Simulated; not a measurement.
Method: DFT PBE, scalar-relativistic, plane waves, PAW. All cells share a 420 eV cutoff and Γ-centred k meshes spaced about 0.3 Å⁻¹ or finer (0.25 for metals, 2π included). Collinear spin where magnetic atoms keep a moment.

These are static total energies at zero pressure.

Two relaxed structures of Rb2BrF3:

1. (no moments)

```cif
data_structure
_symmetry_space_group_name_H-M 'R-3m:H'
_symmetry_Int_Tables_number 166
_cell_length_a 7.1723
_cell_length_b 7.1723
_cell_length_c 14.1798
_cell_angle_alpha 90.000
_cell_angle_beta 90.000
_cell_angle_gamma 120.000
_cell_volume 631.71
loop_
_atom_site_label
_atom_site_type_symbol
_atom_site_symmetry_multiplicity
_atom_site_Wyckoff_symbol
_atom_site_fract_x
_atom_site_fract_y
_atom_site_fract_z
_atom_site_occupancy
Rb1 Rb 6 c 0.33333 0.66667 0.99088 1
Br1 Br 3 a 0.00000 0.00000 0.00000 1
F1 F 6 c 0.33333 0.66667 0.80543 1
F2 F 3 b 0.33333 0.66667 0.16667 1
```

2. (ferromagnetic moments up to 0.2 μB)

```cif
data_structure
_symmetry_space_group_name_H-M 'Immm'
_symmetry_Int_Tables_number 71
_cell_length_a 3.9692
_cell_length_b 4.3132
_cell_length_c 16.6798
_cell_angle_alpha 90.000
_cell_angle_beta 90.000
_cell_angle_gamma 90.000
_cell_volume 285.56
loop_
_atom_site_label
_atom_site_type_symbol
_atom_site_symmetry_multiplicity
_atom_site_Wyckoff_symbol
_atom_site_fract_x
_atom_site_fract_y
_atom_site_fract_z
_atom_site_occupancy
Rb1 Rb 4 j 0.00000 0.50000 0.65773 1
Br1 Br 2 d 0.00000 0.50000 0.00000 1
F1 F 4 j 0.00000 0.50000 0.82402 1
F2 F 2 a 0.00000 0.00000 0.00000 1
```

Question: Which is lower in energy, and by how much?

Answer: Cell 2 is lower, by 16 meV/atom. Cell 1 has space group R-3m (No. 166), 35.1 Å³/atom and a gap of 3.57 eV on its mesh; cell 2 has space group Immm (No. 71), 23.8 Å³/atom and no gap. Counting Br or F atoms around Rb (for each partner element, those within 1.25 times its shortest distance or 1.15 times the sum of covalent radii, where it is the nearest in units of that sum or under 1.3; a plus sign parts groups by distance over the sum of covalent radii), cell 1 has Rb 2+4 and cell 2 has Rb 11. Their magnetic states differ too, which can make part of the margin. The denser one is the lower, and pressure would at first widen the difference. In cell 1, Rb is surrounded by 2 F at 2.49–2.63 Å, 3 Br at 4.14 Å, 3 Rb at 4.15 Å, 3 F at 4.53 Å and 1 Br at 4.60 Å; around Br lie 2 F at 1.97 Å; around F on a site of symmetry 3m lie 1 Br at 1.97 Å and 1 Rb at 2.63 Å; 1 more site not described. In cell 2, Rb is surrounded by 1 F at 2.77 Å, 4 F at 2.95 Å, 2 F at 3.30 Å and 4 Br at 3.94 Å; Br has 2 F at 2.16 Å and 2 F at 2.94 Å; F on a site of symmetry mm2 has 1 Rb at 2.77 Å, 1 Br at 2.94 Å and 4 Rb at 2.95 Å; 1 more site not described. Both come from trial cells of a structure search.

The k mesh leaves some 4 meV/atom of noise in the energy of each metallic cell. Kohn–Sham gaps at this level usually fall short of measured ones. Another magnetic order may lie lower. Cells relaxed within their symmetry can be saddle points.

Wall time of the runs, where recorded: PBE cell relaxation (2 runs, 6 atoms), 26 s to 2.4 min each on 1 to 4 threads; PBE phonon run, 21 min on 3 threads. They ran on Arm Neoverse V1. Launch command of the longest: `dft run input.yaml --threads 3 --pin off --max-ram 7680MiB --backend cpu --events-out ev --progress --plain --runs-dir out`. The times give a sense of scale, and aren't a controlled comparison. The hosts were shared with other jobs. The program was a development build.
